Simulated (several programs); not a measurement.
**What each method gives for GeFBr (Janus 2H monolayer)**

GeFBr (Janus 2H monolayer), relaxed with r2SCAN in the unnamed code, was computed with several methods. The sheet's in-plane cell has a = 3.639 Å, b = 3.639 Å (γ = 120.0°), and its outermost atoms lie 2.93 Å apart along the normal. Ge has 3 F at 2.35 Å and 3 Br at 2.81 Å; F has 3 Ge at 2.35 Å and 1 Br at 2.93 Å; Br has 3 Ge at 2.81 Å and 1 F at 2.93 Å. Computed, not measured; no magnetism was allowed, and whether the structure is a known phase isn't checked.

```xyz
3
Lattice="3.6392 0.0000 0.0000 -1.8196 3.1516 0.0000 0.0000 0.0000 28.9841" Properties=species:S:1:pos:R:3 pbc="T T F"
Ge    0.0000    2.1011    9.2727
F     1.8196    1.0505   10.3274
Br    1.8196    1.0505    7.3999
```
Periodic in the plane only; c spans the vacuum.

Gaps and times are for a single point on this cell. Times are rough, from shared hosts (AMD EPYC 9R45 96-Core Processor; Arm Neoverse V1), and each method has its own mesh and cell size. PM6 (MOPAC), PM7 (MOPAC), GFN1-xTB (tblite), GFN2-xTB (tblite) treat a cluster of cells at its zone centre, which samples few k points: where these miss a band edge, the gap comes out too large for that reason alone. Gaps from k meshes are read at a limited set of points (mesh, symmetry points, PBE's band edges), so each method's own least gap may be somewhat smaller. xTB and the PM methods were fitted mostly to molecules, and can miss a solid's gap by electronvolts. Minimal bases can be far off for gaps. Times of the plane-wave rungs are withheld (a dash), since they come from other jobs, hosts and meshes; the meshes of hybrids and Hartree-Fock don't converge their gaps to the digits shown. GLLB-SC's gap includes the derivative discontinuity. d marks a direct gap, i an indirect one (no mark: not told apart).

| method | kind | gap (eV) | atoms computed | processor time |
| --- | --- | --- | --- | --- |
| PM6 (MOPAC) | semi-empirical | 7.98 | cluster | – |
| PM7 (MOPAC) | semi-empirical | 8.06 | cluster | – |
| GFN1-xTB (tblite) | tight binding | 2.61 | cluster | – |
| GFN2-xTB (tblite) | tight binding | 3.71 | cluster | – |
| light PBE (260 eV, its own mesh) | light plane-wave | 2.93 i | 3 | 4.4 s |
| PBE/single zeta (GPAW) | small basis | 3.07 i | 3 | – |
| LDA | semilocal | 2.78 i | 3 | – |
| PBE | semilocal | 2.92 i | 3 | – |
| PBE+SOC | semilocal | 2.74 i | 3 | – |
| r2SCAN | semilocal | 3.23 i | 3 | – |
| GLLB-SC (GPAW) | model potential | 4.90 | 3 | – |
| PBE0 | hybrid | 4.57 i | 3 | – |
| HSE06 | hybrid | 3.86 i | 3 | – |
| r2SCANh | hybrid | 3.86 i | 3 | – |
| Hartree-Fock | exact exchange | 9.84 i | 3 | – |
| HSE06+SOC | hybrid | 3.66 i | 3 | – |

Against HSE06 (3.86 eV) the nearest gap at the points sampled is that of r2SCANh (+0.01 eV) and the farthest that of Hartree-Fock (+5.98 eV). HSE06 is only a yardstick of convenience, and nearness to it can be luck.

Only the rows marked +SOC include spin-orbit coupling.
